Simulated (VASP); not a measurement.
Zr3PdSe4:

```xyz
8
Lattice="3.1919 0.0000 0.0000 0.0000 3.1919 0.0000 0.0000 0.0000 15.6897" Properties=species:S:1:pos:R:3 pbc="T T T"
Zr    1.5960    1.5960    4.0183
Zr    1.5960    1.5960    7.8449
Zr    1.5960    1.5960   11.6715
Pd    1.5960    1.5960    0.0000
Se    0.0000    0.0000   13.5469
Se    0.0000    0.0000    2.1428
Se    0.0000    0.0000    5.9318
Se    0.0000    0.0000    9.7579
```

The cell was built by a generator and needn't be a form met in nature.

| Property | Result |
| --- | --- |
| Program | VASP 6.6.1 |
| Task | relaxation of cell and atoms |
| Functional | PBE |
| Potentials or basis | VASP PAW PBE potentials, release 64 (Zr_sv, Pd, Se) |
| Cutoff | 520 eV |
| k mesh | 4 × 4 × 1 |
| Occupations | gaussian, width 0.15 eV |
| Spin | no spin polarisation |

At the start: pressure -1.9 GPa; volume 19.98 Å³/atom.

Task: How do energy, volume and symmetry change on relaxing?

Result: Over 16 steps the energy falls by 288.3 meV/atom and the volume is 19.09 Å³/atom (-4.4 %); space group P4/mmm (No. 123, to 0.05 Å).

Step by step:
```csv
step,energy change (eV),largest force (eV/Å),pressure (GPa),volume (Å³)
1,0.0000,0.8706,-1.93,159.85
2,-1.9830,1.0456,0.62,153.04
3,-2.0625,1.2023,1.71,151.38
4,-2.1903,0.7313,-1.20,155.69
5,-2.1983,0.5573,-2.20,157.37
6,-2.2516,0.5204,0.65,153.59
7,-2.2557,0.4292,0.13,154.35
8,-2.2745,0.2974,-0.05,154.20
9,-2.2889,0.1347,-0.22,153.91
10,-2.3016,0.1065,-0.09,153.34
11,-2.3053,0.0932,0.10,152.75
12,-2.3054,0.0853,0.08,152.81
13,-2.3045,0.0990,0.20,153.08
14,-2.3054,0.0808,-0.03,152.86
15,-2.3054,0.0853,-0.05,152.83
16,-2.3065,0.0550,0.20,152.76
```

Final structure:
```cif
data_structure
_symmetry_space_group_name_H-M 'P 1'
_symmetry_Int_Tables_number 1
_cell_length_a 3.3811
_cell_length_b 3.3811
_cell_length_c 13.3622
_cell_angle_alpha 90.000
_cell_angle_beta 90.000
_cell_angle_gamma 90.000
_cell_volume 152.76
loop_
_atom_site_label
_atom_site_type_symbol
_atom_site_fract_x
_atom_site_fract_y
_atom_site_fract_z
_atom_site_occupancy
Zr1 Zr 0.50000 0.50000 0.24061 1
Zr2 Zr 0.50000 0.50000 0.50000 1
Zr3 Zr 0.50000 0.50000 0.75939 1
Pd1 Pd 0.50000 0.50000 0.00000 1
Se1 Se 0.00000 0.00000 0.86700 1
Se2 Se 0.00000 0.00000 0.13300 1
Se3 Se 0.00000 0.00000 0.37873 1
Se4 Se 0.00000 0.00000 0.62127 1
```

Caveat: the k mesh is coarse (spacing up to 0.49 Å⁻¹), so the values aren't converged.

Run time: the PBE cell relaxation behind this (8 atoms in its input) took 2.8 min of wall time on one MPI rank of Intel Xeon 6975P-C (Granite Rapids). The command was `mpirun -np 1 vasp_std > vasp.out`. The host was shared, so the time is rough.
